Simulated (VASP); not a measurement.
**Input and output of a VASP PBE single-point calculation on BeTe (distorted CsCl)**

INCAR

```
LCHARG = .FALSE.
IBRION = -1
LASPH = .TRUE.
ENCUT = 520
NBANDS = 11
PREC = Accurate
NSW = 0
GGA = PE
ISIF = 2
LWAVE = .FALSE.
ISMEAR = -1
EDIFF = 1E-7
SIGMA = 0.02
NELM = 120
LREAL = .FALSE.
```

KPOINTS

```
KPOINTS created by Atomic Simulation Environment
0
Gamma
6 6 6
0 0 0
```

POSCAR

```
Be Te
 1.0000000000000000
     3.4260000000000002   -0.0092000000000000    0.0342000000000000
    -0.0092000000000000    3.3694000000000002   -0.0769000000000000
     0.0342000000000000   -0.0769000000000000    3.4289000000000001
 Be  Te
   1   1
Cartesian
  3.4075278800000004 -0.0525700000000000  3.4453643999999999
  1.7137573799999999  1.5992647900000001  1.7073142600000000
```

VASP ran with the recommended PBE PAW datasets (8 valence electrons in the cell).

Command

```
mpirun -np 1 vasp_std
```

OSZICAR

```
N       E                     dE             d eps       ncg     rms          rms(c)
DAV:   1     0.187572925830E+02    0.18757E+02   -0.33418E+03  2464   0.593E+02
DAV:   2    -0.444501859624E+01   -0.23202E+02   -0.22369E+02  3372   0.904E+01
DAV:   3    -0.540446399129E+01   -0.95945E+00   -0.95066E+00  3101   0.184E+01
DAV:   4    -0.541232756967E+01   -0.78636E-02   -0.78623E-02  3091   0.207E+00
DAV:   5    -0.541243408883E+01   -0.10652E-03   -0.10652E-03  2972   0.236E-01    0.766E+00
DAV:   6    -0.540883032893E+01    0.36038E-02   -0.69450E-03  2992   0.356E-01    0.472E+00
DAV:   7    -0.540830785415E+01    0.52247E-03   -0.65714E-03  2827   0.493E-01    0.263E-01
DAV:   8    -0.540820971647E+01    0.98138E-04   -0.63464E-04  2950   0.112E-01    0.120E-01
DAV:   9    -0.540820485370E+01    0.48628E-05   -0.33277E-05  2986   0.329E-02    0.215E-02
DAV:  10    -0.540820441870E+01    0.43499E-06   -0.11062E-06  2977   0.644E-03    0.346E-03
DAV:  11    -0.540820413009E+01    0.28862E-06   -0.13215E-07  2016   0.198E-03    0.163E-03
DAV:  12    -0.540820412078E+01    0.93079E-08   -0.23029E-08  1919   0.869E-04
   1 F= -.54082041E+01 E0= -.54073212E+01  d E =-.176584E-02
```

From OUTCAR

```
k-points           NKPTS =    112   k-points in BZ     NKDIM =    112   number of bands    NBANDS=     11

   NELECT =       8.0000    total number of electrons

   dimension x,y,z NGX =    28 NGY =   28 NGZ =   28
   dimension x,y,z NGXF=    56 NGYF=   56 NGZF=   56

  energy-cutoff  :      520.00
  volume of cell :       39.56
      direct lattice vectors                 reciprocal lattice vectors
     3.426000000 -0.009200000  0.034200000     0.291916445  0.000730988 -0.002895194
    -0.009200000  3.369400000 -0.076900000     0.000730988  0.296942566  0.006652245
     0.034200000 -0.076900000  3.428900000    -0.002895194  0.006652245  0.291816785

 k-points in reciprocal lattice and weights: KPOINTS created by Atomic Simulation Env
   0.00000000  0.00000000  0.00000000       0.005
   0.16666667  0.00000000 -0.00000000       0.009
   0.33333333  0.00000000 -0.00000000       0.009
   0.50000000  0.00000000 -0.00000000       0.005
  -0.00000000  0.16666667  0.00000000       0.009
   0.16666667  0.16666667  0.00000000       0.009
   0.33333333  0.16666667  0.00000000       0.009
   0.50000000  0.16666667 -0.00000000       0.009
   ...

 E-fermi :   7.4611

 k-point     1 :       0.0000    0.0000    0.0000
  band No.  band energies     occupation
      1      -6.3336      2.00000
      2       5.9572      2.00000
      3       6.1405      2.00000
      4       6.5656      2.00000
      5       7.7471      0.00000
      6      11.4459      0.00000
      7      11.5977      0.00000
      8      14.8616      0.00000
      9      15.2582      0.00000
     10      15.6257      0.00000
     11      20.9784      0.00000

 k-point     2 :       0.1667    0.0000   -0.0000
  band No.  band energies     occupation
      1      -6.0641      2.00000
      2       3.7812      2.00000
      3       6.3270      2.00000
      4       6.8714      2.00000
      5       8.7348      0.00000
      6      11.8737      0.00000
      7      13.6160      0.00000
      8      14.0183      0.00000
      9      14.4164      0.00000
     10      14.5407      0.00000
     11      19.7667      0.00000

 k-point     3 :       0.3333    0.0000   -0.0000
  band No.  band energies     occupation
      1      -5.3755      2.00000
      2       1.1896      2.00000
      3       7.1999      2.00000
      4       7.7015      0.00001
      5       9.5534      0.00000
      6      12.0286      0.00000
      7      12.4019      0.00000
      8      12.8515      0.00000
      9      12.9516      0.00000
     10      16.9401      0.00000
     11      17.9932      0.00000

 k-point     4 :       0.5000    0.0000   -0.0000
  band No.  band energies     occupation
      1      -4.8885      2.00000
      2       0.0329      2.00000
      3       7.9412      0.00000
      4       8.3777      0.00000
      5      10.1619      0.00000
      6      10.8400      0.00000
      7      11.3253      0.00000
      8      11.9346      0.00000
      9      13.8669      0.00000
     10      15.2566      0.00000
     11      21.3445      0.00000

 k-point     5 :      -0.0000    0.1667    0.0000
  band No.  band energies     occupation
      1      -6.0454      2.00000
      2       4.0137      2.00000
      3       6.3412      2.00000
      4       6.5266      2.00000
      5       8.5956      0.00000
      6      11.7709      0.00000
      7      13.7547      0.00000
      8      14.1032      0.00000
      9      14.2950      0.00000
     10      14.8437      0.00000
     11      19.8635      0.00000

 k-point     6 :       0.1667    0.1667    0.0000
  band No.  band energies     occupation
      1      -5.7732      2.00000
      2       3.9574      2.00000
      3       4.4621      2.00000
      4       6.7574      2.00000
      5       9.7205      0.00000
      6      12.3601      0.00000
      7      13.4738      0.00000
      8      13.5266      0.00000
      9      14.7040      0.00000
     10      14.9798      0.00000
     11      18.3971      0.00000

 k-point     7 :       0.3333    0.1667    0.0000
  band No.  band energies     occupation
      1      -5.0821      2.00000
      2       1.4835      2.00000
      3       5.1204      2.00000
      4       7.5892      0.00330
      5      10.1060      0.00000
      6      10.6774      0.00000
      7      12.1399      0.00000
      8      13.7520      0.00000
      9      14.9479      0.00000
     10      17.6607      0.00000
     11      18.3809      0.00000

 k-point     8 :       0.5000    0.1667   -0.0000
  band No.  band energies     occupation
      1      -4.5969      2.00000
      2       0.3351      2.00000
      3       5.7789      2.00000
      4       8.2487      0.00000
      5       8.8985      0.00000
      6      11.1075      0.00000
      7      11.5161      0.00000
      8      12.7277      0.00000
      9      15.7472      0.00000
     10      17.1088      0.00000
     11      19.4551      0.00000

 k-point     9 :      -0.3333    0.1667    0.0000
  band No.  band energies     occupation
      1      -5.0881      2.00000
      2       1.5017      2.00000
      3       5.1590      2.00000
      4       7.5580      0.01561
      5      10.0011      0.00000
      6      10.7096      0.00000
      7      12.2406      0.00000
      8      13.6879      0.00000
      9      14.8933      0.00000
     10      17.9043      0.00000
     11      18.3456      0.00000

 k-point    10 :      -0.1667    0.1667    0.0000
  band No.  band energies     occupation
      1      -5.7773      2.00000
      2       3.9917      2.00000
      3       4.4774      2.00000
      4       6.7378      2.00000
      5       9.7102      0.00000
      6      12.2607      0.00000
      7      13.4840      0.00000
      8      13.7303      0.00000
      9      14.4460      0.00000
     10      14.9937      0.00000
     11      18.7651      0.00000

 k-point    11 :      -0.0000    0.3333    0.0000
  band No.  band energies     occupation
      1      -5.2997      2.00000
      2       1.2930      2.00000
      3       7.2341      1.99998
      4       7.3981      1.91801
      5       9.3838      0.00000
      6      12.0059      0.00000
      7      12.2501      0.00000
      8      12.7648      0.00000
      9      12.9487      0.00000
     10      17.0146      0.00000
     11      18.6163      0.00000

 k-point    12 :       0.1667    0.3333    0.0000
  band No.  band energies     occupation
      1      -5.0250      2.00000
      2       1.5704      2.00000
      3       4.9485      2.00000
      4       7.5983      0.00210
      5      10.0068      0.00000
      6      10.6424      0.00000
      7      12.1398      0.00000
      8      13.8282      0.00000
      9      14.6466      0.00000
     10      17.6760      0.00000
     11      18.8313      0.00000

 k-point    13 :       0.3333    0.3333    0.0000
  band No.  band energies     occupation
      1      -4.3298      2.00000
      2       2.2008      2.00000
      3       2.4527      2.00000
      4       7.5938      0.00262
      5       8.3285      0.00000
      6      11.6247      0.00000
      7      12.0175      0.00000
      8      13.8597      0.00000
      9      16.4000      0.00000
     10      17.3527      0.00000
     11      18.4634      0.00000

 k-point    14 :       0.5000    0.3333   -0.0000
  band No.  band energies     occupation
      1      -3.8439      2.00000
      2       1.1481      2.00000
      3       2.9690      2.00000
      4       6.3768      2.00000
      5       8.8239      0.00000
      6      11.7283      0.00000
      7      12.5447      0.00000
      8      13.1633      0.00000
      9      16.3237      0.00000
     10      17.4685      0.00000
     11      17.8157      0.00000

 k-point    15 :      -0.3333    0.3333    0.0000
  band No.  band energies     occupation
      1      -4.3387      2.00000
      2       2.2284      2.00000
      3       2.4813      2.00000
      4       7.5237      0.08391
      5       8.2758      0.00000
      6      11.6341      0.00000
      7      12.2138      0.00000
      8      13.7239      0.00000
      9      16.6753      0.00000
     10      17.2081      0.00000
     11      18.2456      0.00000

 k-point    16 :      -0.1667    0.3333    0.0000
  band No.  band energies     occupation
      1      -5.0311      2.00000
      2       1.5887      2.00000
      3       4.9881      2.00000
      4       7.5675      0.00972
      5       9.8997      0.00000
      6      10.6720      0.00000
      7      12.2326      0.00000
      8      13.7782      0.00000
      9      14.5926      0.00000
     10      18.0018      0.00000
     11      18.7004      0.00000

 ...

  Total       -0.5549310     -0.5212760     -0.5503830     -0.0542578     -0.2386286      0.1878138
  in kB      -22.4762117    -21.1130906    -22.2920051     -2.1975889     -9.6651060      7.6069680
  external PRESSURE =     -21.9604358 kB  Pullay stress =       0.0000000 kB

 POSITION                                       TOTAL-FORCE (eV/Angst)
 -----------------------------------------------------------------------------------
      3.40753     -0.05257      3.44536        -0.035746      0.089145     -0.020216
      1.71376      1.59926      1.70731         0.035746     -0.089145      0.020216
 -----------------------------------------------------------------------------------
    total drift:                               -0.000015     -0.000027      0.000000

  FREE ENERGIE OF THE ION-ELECTRON SYSTEM (eV)
  ---------------------------------------------------
  free  energy   TOTEN  =        -5.4082041208 eV

  energy  without entropy=       -5.4064382823  energy(sigma->0) =       -5.40732120
```

```
gap between bands v and c on the k mesh : -2.54 eV (bands overlap: a metal)
least direct gap on the k mesh          : 0.09 eV
pressure                                : -2.2 GPa
largest force                           : 0.10 eV/Å
```

Band v is the last that the valence electrons fill when counted band by band, and c is the next.

The run took about 27 s on one core of a shared host (Intel Xeon Platinum 8488C) and held 0.19 GiB at most.
